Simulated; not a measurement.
Consider a crystal of TmPt2 in space group P6/mmm (No. 191), with Tm on 1a; Pt on 2d. The guess for TmPt2 was made by a generator: species swapped into a database cell of TbCd2, with Tm on the Tb sites and Pt on the Cd sites.

All numbers below come from DFT PBE, scalar-relativistic, plane waves, PAW, and for the lanthanide a 4f-in-core norm-conserving potential. Cutoff 690 eV, Γ-centred mesh, Gaussian smearing, no spin polarisation.

The zero of energy is the elements' standard structures at the same level; no fitted shifts are applied.

Q: Which cell and coordinates does it relax to?

A:

Space group P6/mmm (No. 191). a = 4.428 Å, b = 4.428 Å, c = 3.580 Å, α = 90.00°, β = 90.00°, γ = 120.00°
| atom | site | symmetry | x | y | z |
| --- | --- | --- | --- | --- | --- |
| Tm | 1a | 6/mmm | 0.0000 | 0.0000 | 0.0000 |
| Pt | 2d | -6m2 | 0.3333 | 0.6667 | 0.5000 |

Around Tm lie 12 Pt at 3.12 Å and 2 Tm at 3.58 Å; around Pt lie 3 Pt at 2.56 Å and 6 Tm at 3.12 Å. Another local minimum with the same sites may exist.

Q: Where does its energy lie, and is it a metal?

A: The energy over the elements is −0.97 eV/atom and the gap on the 12×12×10 mesh of the 3-atom cell is 0 eV (a metal).

The last run used Gaussian smearing of 0.10 eV. These runs have no spin–orbit coupling, which can matter for Pt. A structure relaxed within its symmetry needn't be a true minimum. Another cell of the same search, in Fd-3m, lies 152 meV/atom lower, so this cell isn't the stable form at this level.

The lanthanide is trivalent by construction, without f bands, f moments or other valences. The reference runs of the other elements, and any phases without the lanthanide, used 420 eV, which shifts energies against them by under 10 meV/atom. The lanthanide's reference is the lowest of its hcp, dhcp and fcc cells.

Timing: 3 of the runs behind this (PBE cell relaxation; inputs of 3 to 6 atoms) took 16 s to 2.2 min of wall time each, on one thread of Arm Neoverse V2. Launch command: `dft run input.yaml --threads 1 --pin off --max-ram 2816MiB --backend cpu --events-out ev --progress --plain --runs-dir out`. The hosts were shared, and the program was a development build.
